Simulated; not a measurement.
**Property card for CaBr$_{2}$**

Level of theory: DFT PBE, scalar-relativistic, plane waves, PAW.

Plane waves to 420 eV, a k mesh through Γ of 6×6×4 on the computed 9-atom cell and Gaussian smearing (0.02 eV); no spin polarisation.

The structure is relaxed at this level of theory with its symmetry kept, and needn't be the ground state of this composition.

Space group P-31m (No. 162), trigonal, a = 7.302 Å, c = 6.508 Å. Ca on a site of symmetry 32 is surrounded by 6 Br at 2.91 Å; around Ca on a site of symmetry -3m lie 6 Br at 2.95 Å; around Br lie 3 Ca at 2.91–2.95 Å.

```json
{
  "Volume per atom": "33.39 Å³",
  "Formation energy from the elements' standard states (uncorrected)": "-2.038 eV/atom",
  "Kohn–Sham band gap": "4.51 eV",
  "Orbital (Löwdin) character of the top 1 eV of the valence band": "Br 4p 98 %",
  "Bader charge by site (e)": "Ca (2 in the cell) 1.53, Ca (1 in the cell) 1.56, Br (6 in the cell) -0.77"
}
```

The cell was found from a structure generator's guess, not taken from experiment. Kohn–Sham gaps at this level usually fall short of measured ones.

Wall-clock times with 9 atoms in the input, where recorded: PBE cell relaxation, 14 s; PBE single point, 55 s. They ran on 4 threads of Arm Neoverse V1. The times give a sense of scale, and aren't a controlled comparison. The hosts were shared, so the times are rough. The program was a development build.
